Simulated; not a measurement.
Free-standing sheet of CdSe (a trial structure of the honeycomb type):

```xyz
2
Lattice="4.4025 0.0000 0.0000 -2.2012 3.8126 0.0000 0.0000 0.0000 28.0000" Properties=species:S:1:pos:R:3 pbc="T T F"
Cd    0.0000    2.5418   14.1735
Se    2.2012    1.2709   13.8265
```

The calculation used an electronic-structure code, DFT PBE+D3(BJ), scalar-relativistic, plane waves, PAW. Settings: cutoff 420 eV, Γ-centred mesh 9×9×1 on the computed 2-atom cell, Gaussian smearing of 0.02 eV; no spin polarisation. The sheet is isolated along c (Coulomb cut-off).

Without a field its gap is 1.27 eV.

Question: An external electric field is applied along +c with the atoms held. How do the gap, the energy and the largest force respond?

Answer:
| field (V/Å) | gap | ΔE (meV/cell) | largest force (eV/Å) |
| --- | --- | --- | --- |
| -0.20 | 1.28 eV | 8.5 | 0.034 |
| +0.10 | 1.27 eV | -8.2 | 0.024 |
| +0.20 | 1.27 eV | -19.1 | 0.044 |
| +0.35 | 1.26 eV | -40.4 | 0.075 |

Wall-clock times with 2 atoms in the input: PBE+D3(BJ) single point (4 runs), 22 to 24 s each; PBE+D3(BJ) cell relaxation, 63 s. They ran on one thread (processor not recorded). This isn't a like-for-like benchmark. The program was a development build.
